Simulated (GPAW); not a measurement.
# RuN (F-43m) in GPAW: single point with PBE

Aim: the single point of RuN with PBE.

Everything below comes from runs of GPAW 26.7.0. Logs are shortened: lines on timing, memory, paths and dates and some standing lists are left out, and cuts for length are marked. The log counts tension as positive stress, the text compression.

## 1. Starting point

Symmetry: F-43m, No. 216, cubic system. Conventional cell: a = 4.895 Å, b = 4.895 Å, c = 4.895 Å, α = 90.00°, β = 90.00°, γ = 90.00°. Ru (site symmetry -43m) is surrounded by 4 N at 2.12 Å. Around N (site symmetry -43m) lie 4 Ru at 2.12 Å.

The cell comes from a database or a generator and needn't be the stable form of this composition.

## 2. Single point, PBE

File run.py:

```python
from ase.dft.bandgap import bandgap
from ase.io import read, write
from ase.units import GPa
from gpaw import GPAW, PW

atoms = read('POSCAR')

calc = GPAW(mode=PW(600),
            xc='PBE',
            kpts={'size': (8, 8, 8), 'gamma': True},
            occupations={'name': 'fermi-dirac', 'width': 0.05},
            nbands=21,
            maxiter=120,
            txt='gpaw.txt')
atoms.calc = calc
energy = atoms.get_potential_energy()
forces = atoms.get_forces()
stress = atoms.get_stress()
calc.write('gs.gpw')
write('result.traj', atoms)
print(f'Energy: {energy:.6f} eV')
print('Forces (eV/A):')
print(forces.round(4))
print('Stress (GPa):', (stress / GPa).round(3))
print('Fermi level:', round(calc.get_fermi_level(), 4), 'eV')
print(f'Gap: {bandgap(calc)[0]:.4f} eV, direct: {bandgap(calc, direct=True)[0]:.4f} eV')
```

File POSCAR:

```
RuN
1.0
    0.0000000000      2.4474395000      2.4474395000
    2.4474395000      0.0000000000      2.4474395000
    2.4474395000      2.4474395000      0.0000000000
Ru N
1 1
Direct
    0.0000000000      0.0000000000      0.0000000000
    0.2500000000      0.2500000000      0.2500000000
```

Potentials or basis: GPAW PAW data sets (gpaw-data 1.2.1), pw.

Started as:

```
OMP_NUM_THREADS=1 python run.py
```

gpaw.txt:

```text
__  _  _
 | _ |_)|_||  |
 |__||  | ||/\| - 26.7.0

Input parameters:
  mode=PW(ecut=600.0),
  kpts=MonkhorstPack(size=(8, 8, 8), gamma=True),
  maxiter=120,
  nbands=21,
  occupations=Occupations(name='fermi-dirac', width=0.05),
  xc=XC(name='PBE')

Diagonalizing LCAO Hamiltonian
Converting LCAO to pw mode

           N

       Ru

Atoms  # Å, Bohr magnetons
|   | symbol |        x |        y |        z |    initial magnetic moments |
|---|--------|----------|----------|----------|-----------------------------|
| 0 |     Ru | 0.000000 | 0.000000 | 0.000000 | ( 0.0000,  0.0000,  0.0000) |
| 1 |      N | 1.223720 | 1.223720 | 1.223720 | ( 0.0000,  0.0000,  0.0000) |

Unit cell  # Å
| periodic |        x |        y |        z |  lengths |    angles |
|----------|----------|----------|----------|----------|-----------|
|      yes | 0.000000 | 2.447440 | 2.447440 | 3.461202 | 60.000000 |
|      yes | 2.447440 | 0.000000 | 2.447440 | 3.461202 | 60.000000 |
|      yes | 2.447440 | 2.447440 | 0.000000 | 3.461202 | 60.000000 |

Number of symmetries: 24
Symmetry operations  # r_c * U_cc + t_c -> r_c
|    | kind |            matrix            |
|----|------|------------------------------|
|  0 |  E   |  1, 0, 0,  0, 1, 0,  0, 0, 1 |
|  1 |  σ   |  1, 0, 0,  0, 0, 1,  0, 1, 0 |
|  2 |  σ   |  1, 0,-1,  0, 1,-1,  0, 0,-1 |
|  3 |  C3  |  1, 0,-1,  0, 0,-1,  0, 1,-1 |
|  4 |  C3  |  1,-1, 0,  0,-1, 1,  0,-1, 0 |
|  5 |  σ   |  1,-1, 0,  0,-1, 0,  0,-1, 1 |
|  6 |  σ   |  0, 1, 0,  1, 0, 0,  0, 0, 1 |
|  7 |  C3  |  0, 1, 0,  0, 0, 1,  1, 0, 0 |
|  8 |  C2  |  0, 1,-1,  1, 0,-1,  0, 0,-1 |
|  9 |  S4  |  0, 1,-1,  0, 0,-1,  1, 0,-1 |
| 10 |  C3  |  0, 0, 1,  1, 0, 0,  0, 1, 0 |
| 11 |  σ   |  0, 0, 1,  0, 1, 0,  1, 0, 0 |
| 12 |  S4  |  0, 0,-1,  1, 0,-1,  0, 1,-1 |
| 13 |  C3  |  0, 0,-1,  0, 1,-1,  1, 0,-1 |
| 14 |  S4  |  0,-1, 1,  1,-1, 0,  0,-1, 0 |
| 15 |  C2  |  0,-1, 1,  0,-1, 0,  1,-1, 0 |
| 16 |  C3  |  0,-1, 0,  1,-1, 0,  0,-1, 1 |
| 17 |  S4  |  0,-1, 0,  0,-1, 1,  1,-1, 0 |
| 18 |  S4  | -1, 1, 0, -1, 0, 1, -1, 0, 0 |
| 19 |  C3  | -1, 1, 0, -1, 0, 0, -1, 0, 1 |
| 20 |  C3  | -1, 0, 1, -1, 1, 0, -1, 0, 0 |
| 21 |  S4  | -1, 0, 1, -1, 0, 0, -1, 1, 0 |
| 22 |  σ   | -1, 0, 0, -1, 1, 0, -1, 0, 1 |
| 23 |  C2  | -1, 0, 0, -1, 0, 1, -1, 1, 0 |

BZ-sampling:
  Number of BZ points: 512
  Number of IBZ points: 29

  Monkhorst-Pack size: [8, 8, 8]
  Monkhorst-Pack shift: [0.0625, 0.0625, 0.0625]

K-points  # in reciprocal-cell coordinates
|     |                                coordinates |     weight |
|-----|--------------------------------------------|------------|
|   0 | (  0.00000000,   0.00000000,   0.00000000) | 0.00195312 |
|   1 | (  0.12500000,   0.12500000,   0.00000000) | 0.01171875 |
|   2 | (  0.12500000,   0.12500000,   0.12500000) | 0.01562500 |
|   3 | (  0.25000000,   0.12500000,   0.12500000) | 0.02343750 |
|   4 | (  0.25000000,   0.25000000,   0.00000000) | 0.01171875 |
|   5 | (  0.25000000,   0.25000000,   0.12500000) | 0.04687500 |
|   6 | (  0.25000000,   0.25000000,   0.25000000) | 0.01562500 |
|   7 | (  0.37500000,   0.25000000,  -0.37500000) | 0.04687500 |
|   8 | (  0.37500000,   0.25000000,   0.12500000) | 0.04687500 |
|   9 | (  0.37500000,   0.25000000,   0.25000000) | 0.04687500 |
| ... |                                            |            |
|  28 | (  0.50000000,   0.50000000,   0.50000000) | 0.00781250 |

Plane wave coefficients: 992
Cutoff: 600.0 eV

Spin-components: 1 (collinear spins)
Bands:           21
Projectors:      11
Spin-degeneracy: 2
Datatype:        complex128

Parallelization:
  kpt:    1
  domain: 1
  band:   1

Density:
  Valence electrons: 21.0
  Components: 1
  Grid points: [20 20 20]
  Charge: 0.0  # |e|

Potential:
  Grid points: [20 20 20]

species:
  Ru:
    name:    Ruthenium
    Z:       44.0
    valence: 16
    core:    28
    charge:  0.0  # [|e|]
    compensation charges:
      type: gauss
      rc: 0.39  # [Å]
      lmax: 2
    cutoffs:
      filter: 2.16  # [Å]
      core: 1.30  # [Å]
    projectors
    | kind |    occ | energy [eV] | rcut [Å] |
    |------|--------|-------------|----------|
    |   4s |  2.000 |     -76.316 |    1.281 |
    |   5s |  1.000 |      -4.236 |    1.281 |
    |   4p |  6.000 |     -46.423 |    1.286 |
    |   5p |  0.000 |      -0.913 |    1.286 |
    |   4d |  7.000 |      -5.203 |    1.254 |
    |    d |        |      22.008 |    1.254 |

    Using partial waves for Ru as LCAO basis

  N:
    name:    Nitrogen
    Z:       7.0
    valence: 5
    core:    2
    charge:  0.0  # [|e|]
    compensation charges:
      type: gauss
      rc: 0.18  # [Å]
      lmax: 2
    cutoffs:
      filter: 1.11  # [Å]
      core: 0.96  # [Å]
    projectors
    | kind |    occ | energy [eV] | rcut [Å] |
    |------|--------|-------------|----------|
    |   2s |  2.000 |     -18.583 |    0.603 |
    |   2p |  3.000 |      -7.089 |    0.529 |
    |    s |        |       8.629 |    0.603 |
    |    p |        |      20.123 |    0.529 |
    |    d |        |       0.000 |    0.577 |

    Using partial waves for N as LCAO basis

Reference energy: -124726.846487  # eV

eigensolver:
  PPCG
  Converge bands: occupied
  niter=2

density mixing:
  MSR1-Mixer
  Pratt-step length: 0.05
  Maximum mixing coefficient: 0.75
  Old densities: 10
  SVD Regularization: 0.005
  Good broyden scale: 1.0
  Trust region scale: 1.0
  Backstep threshold: 4.0
  History deletion threshold: 6.0
  Fourier metric: weight=20.0, sigma=0.015

occupation numbers:
  Fermi-Dirac:
    width: 0.0500  # eV

poisson solver:
  ecut: 4800.0  # eV

xc functional:
  name: PBE with 2 nearest neighbor stencil

convergence criteria:
- Maximum [total energy] change in last 3 cyles: 0.0005 eV / valence electron
- Maximum integral of absolute [dens]ity change: 0.0001 electrons / valence electron
- Maximum integral of absolute [eigenst]ate change: 4e-08 eV^2 / valence electron
maximum number of iterations: 120

SCF iterations
|iter     | |      energy | eigst |  dens |
|---------|-|-------------|-------|-------|
|iter:   1| |  -18.679337 | -0.04 |       |
|iter:   2| |  -17.705206 | -2.11 | -0.91 |
|iter:   3| |  -16.482710 | -1.68 | -1.01 |
|iter:   4| |  -16.460079 | -3.33 | -1.60 |
|iter:   5| |  -16.452495 | -3.07 | -1.77 |
|iter:   6| |  -16.451220c| -4.51 | -2.50 |
|iter:   7| |  -16.451264c| -5.97 | -3.13 |
|iter:   8| |  -16.451276c| -6.47 | -3.57 |
|iter:   9| |  -16.451274c| -8.24c| -4.37c|

Converged in 9 steps
Energy contributions relative to reference atoms: (reference = -124726.846487)

Energy contributions:
  Kinetic:         -15.057422
  Coulomb:           7.197891
  Zero:             -0.297310
  External:          0.000000
  Xc:               -8.286596
  Entropy:          -0.015676
  Spinorbit:         0.000000
  ----------------------------
  Free energy:     -16.459112
  Extrapolated:    -16.451274

dipole moment: (-18.141740, -18.141740, -18.141740)  # |e|*Ang

Fermi level: 7.051
Eigenvalues  # (at kpt = [0.000, 0.000, 0.000])
| band index |      eig [eV] | occ [0-2] |
|------------|---------------|-----------|
|          0 |       -65.786 |     2.000 |
|        ... |               |           |
|          2 |       -35.769 |     2.000 |
|          3 |       -35.769 |     2.000 |
|          4 |        -8.174 |     2.000 |
|          5 |         1.724 |     2.000 |
|          6 |         1.724 |     2.000 |
|          7 |         1.724 |     2.000 |
[... 8 lines left out ...]
|         16 |        20.540 |     0.000 |
|         17 |        24.327 |     0.000 |
|        ... |               |           |
|         20 |        26.150 |     0.000 |

No gap
No difference between direct/indirect transitions

Forces  # eV/Ang
|        x |        y |       z |
|----------|----------|---------|
| -0.00000 |  0.00000 | 0.00000 |  # Ru   0
|  0.00000 | -0.00000 | 0.00000 |  # N    1

Stress tensor  # eV/Ang^3
|         x |         y |         z |
|-----------|-----------|-----------|
|  0.243263 |  0.000000 | -0.000000 |
|  0.000000 |  0.243263 | -0.000000 |
| -0.000000 | -0.000000 |  0.243263 |

# Writing to gs.gpw (mode='')
```

Run time: 9.4 s. Hardware: 1 thread of Arm Neoverse V2, shared host; peak memory 0.15 GiB.

Results:

- Free energy: -16.4591 eV
- Pressure: -39.0 GPa
- Band gap on the k mesh: none (metal or under the smearing width)

Caveat: the cutoff is short for stress and forces, so pressures can be off by a GPa or more; the pressure on the cell as given is tens of GPa.
